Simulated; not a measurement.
Level of theory: DFT PBE, scalar-relativistic, plane waves, PAW. All cells share a 420 eV cutoff and Γ-centred k meshes spaced about 0.3 Å⁻¹ or finer (0.25 for metals, 2π included). No spin polarisation.

Structures of Sn2C, relaxed with PBE:

#1.

```
Sn C
1.0
     3.56093    0.00000    0.00000
    -1.78047    3.08386    0.00000
     0.00000    0.00000    5.96429
Sn C
2 1
Direct
  0.00000 0.00000 0.24654
  0.66667 0.33333 0.75030
  0.00000 0.00000 0.62137
```

#2.

```
Sn C
1.0
     3.56381    0.00000    0.00000
    -1.78191    3.08635    0.00000
     0.00000    0.00000   11.85553
Sn C
4 2
Direct
  0.00000 0.00000 0.12071
  0.00000 0.00000 0.62071
  0.33333 0.66667 0.36708
  0.66667 0.33333 0.86708
  0.00000 0.00000 0.93171
  0.00000 0.00000 0.43171
```

#3.

```
Sn C
1.0
     3.48840    0.00000    0.00000
    -1.74420    3.02104    0.00000
     0.00000    0.00000   11.88582
Sn C
4 2
Cartesian
  0.0000 2.0140 1.8497
  1.7442 1.0070 10.0361
  1.7442 1.0070 4.5336
  0.0000 2.0140 7.3522
  0.0000 0.0000 0.6896
  0.0000 0.0000 11.1962
```

With PBE the energies per atom relative to #1 are: #2 −19 meV, #3 −178 meV.

**Question.** Does r2SCAN, as single points on these cells at 500 eV, keep the order?

**Answer.** The order stays #3 < #2 < #1.

```json
{"cell": "#1", "group": "P3m1", "coarse PBE screen (meV/atom, to 10)": "0", "PBE, fine mesh (meV/atom)": "0", "r2SCAN at the PBE cell (meV/atom)": "0", "r2SCAN pressure (GPa)": "-1.8", "gap PBE (eV)": "0.00", "gap r2SCAN (eV)": "0.00"}
{"cell": "#2", "group": "P6_3mc", "coarse PBE screen (meV/atom, to 10)": "0", "PBE, fine mesh (meV/atom)": "-19", "r2SCAN at the PBE cell (meV/atom)": "-21", "r2SCAN pressure (GPa)": "-1.8", "gap PBE (eV)": "0.00", "gap r2SCAN (eV)": "0.00"}
{"cell": "#3", "group": "P-3m1", "coarse PBE screen (meV/atom, to 10)": "-180", "PBE, fine mesh (meV/atom)": "-178", "r2SCAN at the PBE cell (meV/atom)": "-143", "r2SCAN pressure (GPa)": "-1.9", "gap PBE (eV)": "0.00", "gap r2SCAN (eV)": "0.00"}
```

Energies count from #1, gaps are read on the mesh, and pressure is positive in compression.

Even the lowest cell shown lies +0.60 eV/atom against the elements' standard structures at this level. The k mesh leaves some 4 meV/atom of noise in the energy of each metallic cell. No dispersion correction is applied, so the spacing and binding between layers, chains or molecules are poorly described (P3m1, P6_3mc), and this can change margins and order among such cells. With atoms moved at random, #3 went lower on a coarse mesh, which no converged run confirmed. Other cells relaxed within their symmetry can be saddle points.

Wall times, where recorded: r2SCAN single point (3 runs, 3 to 6 atoms), 24 to 52 s each on one thread; PBE cell relaxation (3 runs, 3 to 6 atoms), 99 s to 2.8 min each on one thread; PBE phonon run, 6.3 min on 3 threads. They ran on Intel Xeon Platinum 8259CL (Skylake/Cascade Lake). Launch command of the longest: `dft run input.yaml --threads 3 --pin off --max-ram 7680MiB --backend cpu --events-out ev --progress --plain --runs-dir out`. This isn't a like-for-like benchmark. The hosts were shared, and the program was a development build.
